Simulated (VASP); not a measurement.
# GaN: band structure

GaN, F-43m (no. 216), 2 atoms in the cell. TB-mBJ; PAW potentials Ga_d, N (PBE set).

What the run is for: bands; k points a path segment: 32; Route: KPOINTS_OPT.

## Input

INCAR.step1:
```
ISMEAR   = 0              # smearing method
SIGMA    = 0.03           # smearing width, eV
LWAVE    = True           # write WAVECAR
LCHARG   = False          # write CHGCAR
NBANDS   = 31             # bands
PREC     = Accurate       # precision mode
LASPH    = True           # aspherical terms in the spheres
LREAL    = False          # projectors in reciprocal space
ALGO     = Normal         # electronic algorithm
EDIFF    = 1E-7           # SCF threshold, eV
NELM     = 120            # most SCF steps
GGA_COMPAT= False        
ENCUT    = 640            # plane-wave cutoff, eV
EFERMI   = MIDGAP       
GGA      = PE             # functional
```

INCAR.step2, as INCAR.step1 but for:
```
- LWAVE = True
- GGA = PE
+ METAGGA = MBJ
+ LWAVE = False
+ LMIXTAU = True
+ ISTART = 1
```

KPOINTS:
```
Automatic mesh
0
Gamma
  11 11 11
  0 0 0
```

KPOINTS_OPT:
```
path GXWKGLUWLK,UX
32
line-mode
reciprocal
 0.0000000000  0.0000000000  0.0000000000  G
 0.5000000000  0.0000000000  0.5000000000  X

 0.5000000000  0.0000000000  0.5000000000  X
 0.5000000000  0.2500000000  0.7500000000  W

 0.5000000000  0.2500000000  0.7500000000  W
 0.3750000000  0.3750000000  0.7500000000  K

 0.3750000000  0.3750000000  0.7500000000  K
 0.0000000000  0.0000000000  0.0000000000  G

 0.0000000000  0.0000000000  0.0000000000  G
 0.5000000000  0.5000000000  0.5000000000  L

 0.5000000000  0.5000000000  0.5000000000  L
 0.6250000000  0.2500000000  0.6250000000  U

 0.6250000000  0.2500000000  0.6250000000  U
 0.5000000000  0.2500000000  0.7500000000  W

 0.5000000000  0.2500000000  0.7500000000  W
 0.5000000000  0.5000000000  0.5000000000  L

 0.5000000000  0.5000000000  0.5000000000  L
 0.3750000000  0.3750000000  0.7500000000  K

 0.6250000000  0.2500000000  0.6250000000  U
 0.5000000000  0.0000000000  0.5000000000  X
```

POSCAR:
```
GaN
1.0
    0.0000000000      2.2535006075      2.2535006075
    2.2535006075      0.0000000000      2.2535006075
    2.2535006075      2.2535006075      0.0000000000
Ga N
1 1
Direct
    0.0000000000      0.0000000000      0.0000000000
    0.2500000000      0.2500000000      0.2500000000
```

Commands (each step's output is kept before the next begins):
```
cat potpaw_PBE.64/Ga_d/POTCAR potpaw_PBE.64/N/POTCAR > POTCAR
cp INCAR.step1 INCAR
mpirun -np 1 vasp_std > vasp.out
cp INCAR.step2 INCAR
mpirun -np 1 vasp_std > vasp.out
```

## Result

- Smallest gap over path and mesh (eV): 2.863
- Fermi level (eV): 7.138

VASP 6.6.1 took 279 s on 1 core (Intel Xeon Platinum 8488C (Sapphire Rapids)), a shared host.
